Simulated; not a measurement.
Two free-standing sheets computed with a PAW code: HfSi2N4 (MoSi2N4-type monolayer, relaxed with r2SCAN, a = 3.028 Å); WSi2N4 (MoSi2N4-type monolayer, relaxed with r2SCAN, a = 2.896 Å). These are one-electron levels of isolated sheets against the vacuum level; interface dipoles and quasiparticle corrections are left out. Simulated, non-magnetic, generated structures, which need not be known phases.

| level | HfSi2N4 valence top (eV) | HfSi2N4 conduction bottom (eV) | WSi2N4 valence top (eV) | WSi2N4 conduction bottom (eV) |
| --- | --- | --- | --- | --- |
| PBE | -6.21 | -5.10 | -5.04 | -2.92 |
| r2SCAN | -6.51 | -5.00 | -5.17 | -2.95 |
| HSE06 | -7.05 | -4.89 | -5.53 | -2.83 |
| PBE0 | -7.43 | -4.55 | -5.88 | -2.50 |

**Question.** Work out the band offsets of the pair with HSE06.

**Answer.** Valence offset: -5.53 − (-7.05) = 1.52 eV, with WSi2N4 on top. Conduction offset: |-4.89 − (-2.83)| = 2.06 eV, with HfSi2N4 lower.

**Question.** Which type of alignment is that, and where do carriers collect?

**Answer.** Type II: holes collect in WSi2N4 and electrons in HfSi2N4, across an interlayer gap of -4.89 − (-5.53) = 0.64 eV. The levels disagree: PBE type III, r2SCAN type II, HSE06 type II, PBE0 type II.

**Question.** What is the lattice mismatch?

**Answer.** (2.896 − 3.028)/3.028 = -4.4 %, so a stack forms a moiré pattern or strains both layers.

**Question.** Do the edges of HfSi2N4 straddle the water redox levels at pH 0, −4.44 and −5.67 eV?

**Answer.** The conduction bottom, -4.89 eV, lies 0.45 eV below H⁺/H₂, and the valence top, -7.05 eV, 1.38 eV below O₂/H₂O: no.

Spin-orbit coupling is left out, which matters wherever the heavy atoms make up the band edges.

The meshes of the hybrids are coarse, so their gaps aren't converged to the digits shown.

For some runs the program warns that the potential is rough where the density is thin, which bears on empty states near the vacuum.

Wall times with 7 atoms in the input: PBE band structure (2 runs), 6.8 to 7.3 s each; r2SCAN single point (2 runs), 11 to 12 s each; PBE relaxation (2 runs), 28 s each; r2SCAN relaxation (2 runs), 39 to 47 s each; HSE06 single point (2 runs), 58 to 99 s each; PBE0 single point (2 runs), 58 s to 1.7 min each. They ran on 4 threads of Arm Neoverse V2. The times give a sense of scale, and aren't a controlled comparison. The hosts were shared, so the times are rough. The program was a development build.
